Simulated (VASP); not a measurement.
Crystal: TiBe3.

```
CELL_PARAMETERS angstrom
0.00000 2.66441 2.66441
2.66441 0.00000 2.66441
2.66441 2.66441 0.00000
ATOMIC_POSITIONS crystal
Ti 0.00000 0.00000 0.00000
Be 0.75000 0.75000 0.75000
Be 0.25000 0.25000 0.25000
Be 0.50000 0.50000 0.50000
```

The cell was built by a generator and needn't be a form met in nature.

The cell isn't the ideal one: species swapped into the NbFe3 type (Fm-3m, No. 225).

| Quantity | Value |
| --- | --- |
| Program | VASP 6.6.1 |
| Task | relaxation of cell and atoms |
| Functional | PBE |
| Potentials or basis | VASP PAW PBE potentials, release 64 (Ti_sv, Be) |
| Cutoff | 600 eV |
| k mesh | 6 × 6 × 6 |
| Occupations | gaussian, width 0.1 eV |
| Spin | no spin polarisation |

At the start: pressure 10.5 GPa; volume 9.46 Å³/atom.

Q: How do energy, volume and symmetry change on relaxing?

A: Over 3 steps the energy falls by 23.3 meV/atom and the volume is 10.20 Å³/atom (+7.9 %); space group Fm-3m (No. 225, to 0.05 Å).

The path:
| step | energy change (eV) | largest force (eV/Å) | pressure (GPa) | volume (Å³) |
| --- | --- | --- | --- | --- |
| 1 | 0.0000 | 0.0000 | 10.55 | 37.83 |
| 2 | -0.0909 | 0.0000 | -1.51 | 41.34 |
| 3 | -0.0933 | 0.0000 | 0.05 | 40.82 |

Final structure:
```
Ti Be
1.0
     0.00000    2.73274    2.73274
     2.73274    0.00000    2.73274
     2.73274    2.73274    0.00000
Ti Be
1 3
Direct
  0.00000 0.00000 0.00000
  0.75000 0.75000 0.75000
  0.25000 0.25000 0.25000
  0.50000 0.50000 0.50000
```

The PBE cell relaxation behind this (4 atoms in its input) needed 21 s of wall time on one MPI rank of Intel Xeon 6975P-C (Granite Rapids). Command: `mpirun -np 1 vasp_std > vasp.out`. The host was shared with other jobs.
